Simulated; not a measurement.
# ReSe2 (P-3m1): notebook

One crystal, ReSe2, is run at these levels: PBEsol; tasks: single point.

Program: an electronic-structure code. These are calculated values, not measurements. Logs are shortened: lines on timing, memory, paths and dates and some standing lists are left out, and cuts for length are marked.

## (1) The crystal as given

It takes space group P-3m1 (No. 164, trigonal). Conventional cell: a = 3.721 Å, b = 3.721 Å, c = 6.002 Å, α = 90.00°, β = 90.00°, γ = 120.00°. Re (site symmetry -3m) has 6 Se at 2.63 Å as nearest neighbours. Se (site symmetry 3m) has 3 Re at 2.63 Å as nearest neighbours.

The cell comes from a database or a generator and needn't be the stable form of this composition.

## (2) Single point, PBEsol, collinear spin, antiferromagnetic start (another cell of the same crystal, with 6 atoms)

File input.yaml:

```yaml
crystal:
  lattice:
    - [-1.86038021, 3.22227305, 6.00235879]
    - [3.72076042, 0.0, 6.00235879]
    - [1.86038021, 3.22227305, 0.0]
  atoms:
    - { symbol: Re, position: [0.0, 0.0, 0.0], spin: 1.0 }
    - { symbol: Re, position: [0.5, 0.5, 0.5], spin: -1.0 }
    - { symbol: Se, position: [0.2926666667, 0.9593333333, 0.374] }
    - { symbol: Se, position: [0.7926666667, 0.4593333333, 0.874] }
    - { symbol: Se, position: [0.2073333333, 0.5406666667, 0.126] }
    - { symbol: Se, position: [0.7073333333, 0.0406666667, 0.626] }
hamiltonian:
  xc: pbesol
  pseudopotentials: { kind: paw }
magnetization:
  spin_polarized: true
kpoints:
  mp_grid: { grid: [5, 5, 5] }
scf:
  occupations: { method: gaussian, width: 0.05 }
output:
  forces: true
  stress: true
  eigenvalues: true
```

Potentials or basis: built-in PAW.

Run with:

```sh
> dft run input.yaml --threads 2 --pin off --max-ram 5632MiB --backend cpu --events-out ev --progress --plain --runs-dir out
```

Standard output:

```text
Warning: RAYON_NUM_THREADS=2 ignored (pool sized by the plan → 2); use --threads N
Engine: dft, x86_64-unknown-linux-gnu
Pseudopotentials: kind: paw
Pseudopotential: Re, paw, valence charge 15, recommended cutoff 420 eV (normal), Re.paw
Pseudopotential: Se, paw, valence charge 16, recommended cutoff 420 eV (normal), Se.paw
Functional definition: PBEsol
  exchange = pbesol_x
  correlation = pbesol_c
Crystal: 6 atoms, lattice volume = 143.928 Å³
Basis set: ecut = 420 eV, 2805 PW (Γ), exchange–correlation on 96×96×50 points (8 copies of the dense FFT grid, shifted against one another)
Bands: 58, of which v1, the nominal top of the filled ones, is band 47 counted from 1 (46 counted from 0)
Symmetry: 4 space group operations
Space group: C2/m (ITA 12), of the structure as read, at distance tolerance 5.2e-5 Å
Magnetic group: BNS 12.63 (UNI 70), of the structure as read, at distance tolerance 5.2e-5 Å
k-points: 39 of 125
Non-local potential: Re, projectors of the file, l = 0: 3, l = 1: 2, l = 2: 2, l = 3: 1
Non-local potential: Se, projectors of the file, l = 0: 2, l = 1: 2, l = 2: 3, l = 3: 1
PAW form: soft (Blöchl's): semilocal exchange-correlation on the pseudo side does not see the compensation charge
PAW frozen core: Re, regenerated for the run's functional, and the local potential with it (the file was generated under x = pbe(κ = 0.804, μ = 0.2195149727645171), c = pbe(β = 0.06672455060314922))
PAW frozen core: Se, regenerated for the run's functional, and the local potential with it (the file was generated under x = pbe(κ = 0.804, μ = 0.2195149727645171), c = pbe(β = 0.06672455060314922))
PAW one-centre angular grid: Re, 590 points (default); XC on 64 Gauss nodes
PAW one-centre angular grid: Se, 590 points (default); XC on 64 Gauss nodes
Initial density: superposition of atomic densities (chi_scale 0.1, normalization cell, long waves kept (reshape's long-wave potential 0.05 eV rms))
Starting moments: Σ|m| = 2 μB on 2 of 6 sites
Starting magnetic order: antiferromagnet; a translation exchanges its spin sublattices: spin-degenerate at every k-point
Initial wavefunctions: pseudopotential atomic-orbital guess
Functional: x = pbesol(κ = 0.804, μ = 0.12345679012345678), c = pbesol(β = 0.046)
the translation (0.5, 0.5, 0.5) carries every atom to within crystal.symmetry.tolerance of an atom of its element with the starting moment reversed, but both spin channels are solved: the dense FFT box has an odd point count along it
SCF iter   1: F=—  HF=-43170.793115 eV  |F-HF|=—  |Δ(HF+E_count)|=         —  Δρ=2.23e-2 (↑2.23e-2 ↓2.23e-2)  dr2=7.15e0  dr2_m=8.17e-2  M=0.000 μB ∫|m|=1.353 μB  β_m=0.30  ethr=3.10e-3  ⟨swp⟩=5.7  Hψ=14648  notcnv=0  defer=52
[... 23 lines left out ...]
Free energy (F): -43170.076186 eV
Harris-Foulkes:  -43170.076186 eV  (|F-HF|=3.59e-8)
Internal energy: -43170.071580 eV  (E = F + TS)
E sigma→0 (E₀):  -43170.073883 eV
Entropy (-TS):   -0.004606 eV (-0.768 meV/atom)
Fermi energy:    9.981240 eV
--- Per-component energies (eV) ---
  E_band       = -1996.071689
  E_kinetic    = 1534.632744
  E_local      = -12769.146494  (includes V_loc(G=0)·N_el)
  E_nonlocal   = -2258.834054
  E_hartree    = 5954.319803
  E_xc         = -1204.562705
  E_vxc        = -986.151342  (∫ρ·V_xc dr)
  E_paw        = -24536.932851  (= ΣΔE_a)
  E_vpaw       = 574.788236  (= ΣTr[D̂ρ^β])
  E_aug_tail   = -0.002557  (compensation charges beyond the density's cutoff)
  E_ewald      = -9894.045792
  E_core_change = 4.500325  (= ΣΔE_core)
  E_smearing   = -0.004606  (= −TS)
  E_closure    = -0.000000  (closes the sum)
  Σ components = -43170.076186   (vs F -43170.076186, Δ=0.00e0)
--- Forces (eV/Å), atoms counted from 1 ---
  atom   1  Re     0.00000000     0.00000000     0.00000000
  atom   2  Re     0.00000000     0.00000000     0.00000000
  atom   3  Se     0.02201618    -0.01271105    -1.02348558
  atom   4  Se     0.02206410    -0.01273872    -1.02350494
  atom   5  Se    -0.02206410     0.01273872     1.02350494
  atom   6  Se    -0.02201618     0.01271105     1.02348558
  max |Σ_I F_I| component: 3.47e-18 eV/Å
--- Stress (GPa, compression-positive) ---
      -14.344512       1.269664       0.164069
        1.269664     -12.878431      -0.094725
        0.164069      -0.094725      -8.272182
  P = ⅓ Tr σ = -11.8317 GPa (-118.317 kbar)
--- Band table (eV; the first three rows and the last of 78) ---
  k-point 0 ↑: bands = ["-70.7719", "-70.0669", "-37.8440", "-37.8433", "-37.8429", "-37.8420", "-37.8412", "-37.8408", "-37.8403", "-37.8398", "-37.8292", "-37.8289", "-37.8249", "-37.8246", "-37.8243", "-37.8239", "-37.8238", "-37.8235", "-37.8170", "-37.8167", "-37.8157", "-37.8154", "-32.8226", "-32.6986", "-32.5842", "-31.8762", "-31.7524", "-31.7286", "-4.2478", "-2.9838", "-2.6977", "-2.6215", "3.9279", "4.0933", "5.3926", "5.9870", "5.9914", "6.2384", "6.4480", "8.2911", "8.3030", "8.4280", "8.6423", "8.9079", "9.4629", "9.5843", "9.5939", "9.7641", "10.0823", "10.3022", "12.6733", "12.7937", "12.9119", "13.4229", "13.7783", "14.3586", "14.5703", "14.6304"]
  k-point 1 ↑: bands = ["-70.7718", "-70.0668", "-37.8438", "-37.8436", "-37.8427", "-37.8420", "-37.8409", "-37.8406", "-37.8401", "-37.8400", "-37.8291", "-37.8291", "-37.8249", "-37.8248", "-37.8242", "-37.8239", "-37.8238", "-37.8237", "-37.8168", "-37.8166", "-37.8156", "-37.8154", "-32.8217", "-32.7079", "-32.5827", "-31.8754", "-31.7510", "-31.7381", "-3.9385", "-2.8383", "-2.7199", "-2.6557", "4.4028", "4.5431", "5.3159", "5.8110", "6.0450", "6.2071", "6.4641", "6.9136", "7.3344", "7.6305", "7.8848", "8.8471", "9.1715", "9.3265", "9.7956", "10.2764", "10.4335", "10.5745", "12.3643", "12.4951", "12.6469", "13.4143", "15.1657", "15.5164", "16.0575", "16.2754"]
  k-point 2 ↑: bands = ["-70.7715", "-70.0665", "-37.8441", "-37.8433", "-37.8422", "-37.8418", "-37.8405", "-37.8403", "-37.8402", "-37.8400", "-37.8292", "-37.8290", "-37.8249", "-37.8247", "-37.8245", "-37.8241", "-37.8240", "-37.8235", "-37.8166", "-37.8164", "-37.8155", "-37.8154", "-32.8201", "-32.7231", "-32.5801", "-31.8740", "-31.7535", "-31.7487", "-3.2251", "-2.7584", "-2.7329", "-2.6973", "4.7564", "5.0813", "5.2230", "5.3773", "5.5564", "6.0584", "6.5063", "6.6454", "6.9088", "6.9183", "7.2131", "8.1328", "8.9876", "9.3755", "9.8804", "10.1619", "10.7428", "10.8187", "11.8745", "12.4584", "12.7969", "13.1992", "15.3804", "15.7282", "16.7214", "16.9042"]
  k-point 38 ↓: bands = ["-70.7720", "-70.0668", "-37.8442", "-37.8431", "-37.8427", "-37.8423", "-37.8411", "-37.8410", "-37.8404", "-37.8398", "-37.8293", "-37.8288", "-37.8250", "-37.8246", "-37.8245", "-37.8240", "-37.8237", "-37.8232", "-37.8168", "-37.8168", "-37.8157", "-37.8156", "-32.8224", "-32.6986", "-32.5843", "-31.8765", "-31.7523", "-31.7285", "-3.6208", "-3.4405", "-3.0333", "-2.7265", "5.0787", "5.1886", "5.4789", "5.6381", "6.0616", "6.1682", "6.5025", "6.9904", "7.6105", "7.9577", "8.1052", "8.2323", "8.6059", "9.3515", "9.7773", "10.0367", "10.5845", "10.9548", "11.9924", "12.8498", "13.0205", "13.1967", "15.4315", "15.9034", "16.4541", "16.5599"]
```

It took 38 s on 2 threads of Intel Xeon at 2.70GHz, shared host; peak memory 0.79 GiB.

What came out:

```
Free energy            : -43170.0762 eV
Pressure               : -11.8 GPa
Largest force          : 1.024 eV/Å
Band gap on the k mesh : none (metal or under the smearing width)
Net moment             : 0.00 μB per cell
Absolute moment        : 3.69 μB per cell
Site moments           : Re +1.32, -1.32; Se +0.01, -0.01 μB
```

Forces in eV/Å, atoms in the order of the input:
```
Re   0.000  0.000  0.000
Re   0.000  0.000  0.000
Se   0.022 -0.013 -1.023
Se   0.022 -0.013 -1.024
Se  -0.022  0.013  1.024
Se  -0.022  0.013  1.023
```

Levels at points of the mesh, in eV from the Fermi level:
Spin up:
```csv
k point,band 45,band 46,band 47,band 48,band 49,band 50
"(0.00, 0.00, 0.00)",-0.52,-0.40,-0.39,-0.22,0.10,0.32
```
Spin down:
```tsv
k point	band 45	band 46	band 47	band 48	band 49	band 50
(0.00, 0.00, 0.00)	-0.52	-0.40	-0.39	-0.22	0.10	0.32
```

Caveat: the PAW data sets come from PBE, with cores solved anew for the run's functional, which leaves a small shift of forces and pressure; forces of over 1 eV/Å show positions far from the minimum, so gaps and moduli don't describe the material at rest.

## (3) Single point, PBEsol, collinear spin, ferromagnetic start

File input.yaml:

```yaml
crystal:
  lattice:
    - [3.72076042, 0.0, 0.0]
    - [-1.86038021, 3.22227305, 0.0]
    - [0.0, 0.0, 6.00235879]
  atoms:
    - { symbol: Re, position: [0.0, 0.0, 0.0], spin: 1.0 }
    - { symbol: Se, position: [0.3333333333, 0.6666666667, 0.252] }
    - { symbol: Se, position: [0.6666666667, 0.3333333333, 0.748] }
hamiltonian:
  xc: pbesol
  pseudopotentials: { kind: paw }
magnetization:
  spin_polarized: true
kpoints:
  mp_grid: { grid: [6, 6, 3] }
scf:
  occupations: { method: gaussian, width: 0.05 }
output:
  forces: true
  stress: true
  eigenvalues: true
```

Potentials or basis: built-in PAW.

Run with:

```sh
> dft run input.yaml --threads 2 --pin off --max-ram 5632MiB --backend cpu --events-out ev --progress --plain --runs-dir out
```

It took 3.4 s on 2 threads of Intel Xeon at 2.70GHz, shared host; peak memory 0.41 GiB.

Results (log left out):

```yaml
Free_energy: -21585.0406 eV
Pressure: -13.7 GPa
Largest_force: 1.337 eV/Å
Band_gap_on_the_k_mesh: none (metal or under the smearing width)
Net_moment: 0.93 μB per cell
Absolute_moment: 1.03 μB per cell
Site_moments: Re +0.77; Se -0.02 μB
```

Forces in eV/Å, atoms in the order of the input:
```
Re   0.000  0.000  0.000
Se   0.000  0.000 -1.337
Se   0.000  0.000  1.337
```

Stress tensor (GPa, compression positive):
```
-15.18   0.00   0.00
  0.00 -15.18   0.00
  0.00   0.00 -10.69
```

Levels at points of the mesh, in eV from the Fermi level:
Spin up:
```tsv
k point	band 22	band 23	band 24	band 25	band 26	band 27
(0.00, 0.00, 0.00)	-0.57	-0.38	-0.38	-0.19	2.81	2.81
(0.00, -0.50, 0.00)	-2.04	-1.27	-0.39	-0.06	2.63	3.34
```
Spin down:
| k point | band 20 | band 21 | band 22 | band 23 | band 24 | band 25 | band 26 | band 27 |
| --- | --- | --- | --- | --- | --- | --- | --- | --- |
| (0.00, 0.00, 0.00) | -0.64 | -0.64 | -0.38 | -0.38 | -0.21 | -0.21 | 3.04 | 3.04 |
| (0.00, -0.50, 0.00) | -3.45 | -2.89 | -2.01 | -0.91 | 0.47 | 0.67 | 2.88 | 3.56 |

Caveat: this functional lacks dispersion, which binds the layers, so the pressure and a relaxed spacing across them are unreliable; the PAW data sets come from PBE, with cores solved anew for the run's functional, which leaves a small shift of forces and pressure; forces of over 1 eV/Å show positions far from the minimum, so gaps and moduli don't describe the material at rest. Spin-orbit coupling is left out, which matters for the levels of Re.
